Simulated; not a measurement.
Computed with an electronic-structure code, DFT PBE, scalar-relativistic, plane waves, PAW. All cells share a 420 eV cutoff and Γ-centred k meshes spaced at most about 0.3 Å⁻¹ (about 0.25 or finer for metals, 2π included). No spin polarisation.

Temperature and zero-point effects are left out.

Compare these two cells of La₃NO₂, each relaxed at this level.

A.

```xyz
6
Lattice="-1.8470 1.8470 7.7735 1.8470 -1.8470 7.7735 1.8470 1.8470 -7.7735" Properties=species:S:1:pos:R:3 pbc="T T T"
La    0.0000    0.0000   12.9875
La    0.0000    0.0000    2.5594
La    0.0000    0.0000    7.7735
N     0.0000    0.0000    0.0000
O     0.0000    0.0000   10.3530
O     0.0000    0.0000    5.1939
```

B.

```xyz
6
Lattice="2.6354 -5.8069 0.0000 2.6354 5.8069 0.0000 0.0000 0.0000 3.7951" Properties=species:S:1:pos:R:3 pbc="T T T"
La    2.6354    4.0659    1.8975
La    2.6354   -4.0659    1.8975
La    2.6354    0.0000    0.0000
N     0.0000    0.0000    0.0000
O     2.6354   -1.6716    1.8975
O     2.6354    1.6716    1.8975
```

Question: Which is lower in energy, and by how much?

Answer: A is lower, by 72 meV/atom. A has N and O ordered on rock salt sites, space group I4/mmm (No. 139), 17.7 Å³/atom and no gap on its mesh; B has space group Cmmm (No. 65), 19.4 Å³/atom and no gap. Counting N or O atoms around La (for each partner element, those within 1.25 times its shortest distance or 1.15 times the sum of covalent radii, where it is the nearest in units of that sum or under 1.3; a slash parts the counts of unlike sites), A has La 6 and B has La 5/6. The denser one is the lower, and pressure would at first widen the difference. In A, La on a site of symmetry 4mm has 1 N at 2.56 Å and 5 O at 2.61–2.63 Å; N has 6 La at 2.56–2.61 Å; O is surrounded by 6 La at 2.58–2.63 Å; 1 more site not described. In B, La on a site of symmetry m2m has 1 O at 2.39 Å, 2 N at 2.58 Å and 2 O at 2.64 Å; N is surrounded by 6 La at 2.58–2.64 Å; O is surrounded by 5 La at 2.39–2.64 Å; 1 more site not described. Both come from invented guesses. The lowest form computed isn't among them: it has N and O ordered on rock salt sites, space group Immm (No. 71), 17.7 Å³/atom and lies 20 meV/atom below the best shown.

Cells relaxed within their symmetry can be saddle points. Some candidate types were left out of the draw beforehand, so a known form may be missing.
